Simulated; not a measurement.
**Relaxing Na3Cl**

These are results of DFT PBE, scalar-relativistic, plane waves, PAW, not measurements. Cutoff 420 eV, Γ-centred k mesh, Gaussian smearing, no spin polarisation in the final step.

The start puts Na3Cl on the sites of a reported RuBr3 cell (P6_3/mcm, No. 193), with Cl in place of Ru, Na in place of Br, at a guessed volume.

```xyz
8
Lattice="6.7133 0.0000 0.0000 -3.3567 5.8139 0.0000 0.0000 0.0000 6.0648" Properties=species:S:1:pos:R:3 pbc="T T T"
Na    1.0456    1.8110    1.5162
Na   -1.0456    1.8110    4.5486
Na    4.6221    0.0000    1.5162
Na    2.3111    4.0029    4.5486
Na   -2.3111    4.0029    1.5162
Na    2.0912    0.0000    4.5486
Cl    0.0000    0.0000    0.0000
Cl    0.0000    0.0000    3.0324
```

Steps on the 3×3×4 mesh (8 atoms). 5 of 5 steps are shown, and the free energy counts from the last. Trial steps that were taken back and renewals of the plane-wave basis can be among the rows.

| step | ΔF (meV/atom) | V (Å³/atom) | P (GPa) | largest force component (eV/Å) |
| --- | --- | --- | --- | --- |
| 1 | 102.2 | 29.59 | 4.21 | 0.795 |
| 2 | 27.5 | 31.21 | 1.96 | 0.334 |
| 3 | 3.0 | 33.84 | 0.42 | 0.123 |
| 4 | 0.5 | 33.92 | 0.10 | 0.002 |
| 5 | 0.0 | 33.92 | 0.14 | 0.002 |

A final relaxation ran on a 6×6×6 mesh. The relaxed crystal, P6_3/mcm (No. 193):

Space group P6_3/mcm (No. 193). a = 6.805 Å, b = 6.805 Å, c = 6.858 Å, α = 90.00°, β = 90.00°, γ = 120.00°
| atom | site | symmetry | x | y | z |
| --- | --- | --- | --- | --- | --- |
| Na | 6g | m2m | 0.3294 | 0.3294 | 0.2500 |
| Cl | 2b | -3.m | 0.0000 | 0.0000 | 0.0000 |

* Volume per atom: 34.38 Å³
* Density: 1.26 g/cm³
* Energy over the elements: -0.78 eV/atom
* Gap on the 6×6×6 mesh: 0 eV (a metal)

Formation energies are uncorrected and refer to the elements' standard structures at the same level (Cl₂ as a molecule).

The final run used a 6×6×6 mesh on its 8-atom cell and 0.10 eV smearing. The k mesh leaves about 4 meV/atom of noise in metals.

A structure relaxed within its symmetry needn't be a true minimum.

Cost: 3 runs of about 1.5 core-minutes in all, on Intel Xeon Platinum 8488C (Sapphire Rapids) (shared hosts).